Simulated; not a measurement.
Calculated ²⁵Mg NMR of the central transition for MgH2Se2O8

Cell: a Materials Project structure (computed, not necessarily an observed phase), its atoms then relaxed with PBE in this cell.

Space group P2_1/c (No. 14); a = 5.2122, b = 8.6906, c = 8.5727 Å, β = 118.47°.

```
site  Wyckoff  site symmetry       x       y       z
  Mg       2a             -1  0.0000  0.0000  0.0000
   H       4e              1  0.5612  0.9862  0.3462
  Se       4e              1  0.3346  0.8186  0.7851
 O11       4e              1  0.6899  0.0802  0.3971
 O13       4e              1  0.3436  0.3514  0.5432
 O17       4e              1  0.9405  0.3680  0.6837
 O21       4e              1  0.6960  0.1366  0.7800
```

One atom of each set is listed.

The numbers come from a DFT calculation (r2SCAN, plane waves and PAW, scalar-relativistic, 500 eV cutoff, Γ-centred 5×3×3 k-points, Fermi–Dirac smearing 0.02 eV).

²⁵Mg has I = 5/2 and Q = 199.4 mb (Pyykkö 2018); at 21.1 T its Larmor frequency is ν₀ = 55.0 MHz. Only the quadrupole interaction is simulated: positions count from each site's isotropic chemical shift, and J coupling is left out, as are shift anisotropy and dipolar coupling, which fast spinning averages.

Problem. Give C_Q, η, the quadrupolar product P_Q = |C_Q|(1 + η²/3)^½, the second-order isotropic shift and the breadth of the pattern (fast magic-angle spinning) for each Mg site.

Solution. 

```csv
site,first shell,C_Q (MHz),η,P_Q (MHz),δ_QIS (ppm),breadth (kHz)
Mg,6 O at 2.09–2.15 Å,3.44,0.28,3.48,-24.0,3.02
```

δ_QIS = −(ν_Q²/30ν₀²)[I(I+1) − 3/4](1 + η²/3) × 10⁶ ppm with ν_Q = 3|C_Q|/[2I(2I−1)]; it falls as 1/B₀² in ppm, and the breadth as 1/B₀ in kHz.

At this cell the principal stresses reach 5 GPa in size with r2SCAN, which can matter for small gradients. The largest force is 0.7 eV/Å, so the atoms aren't at the calculated equilibrium and relaxing them would move these values.

Cost: the run behind this (26 atoms in its input) took 1.8 min on one thread of Arm Neoverse V2, with a peak memory of 1.5 GiB. Launch command: `dft run input.yaml --threads 1 --pin off --max-ram 3072MiB --backend cpu --events-out ev --progress --plain --runs-dir out`. The host was shared with other jobs. The program was a development build.
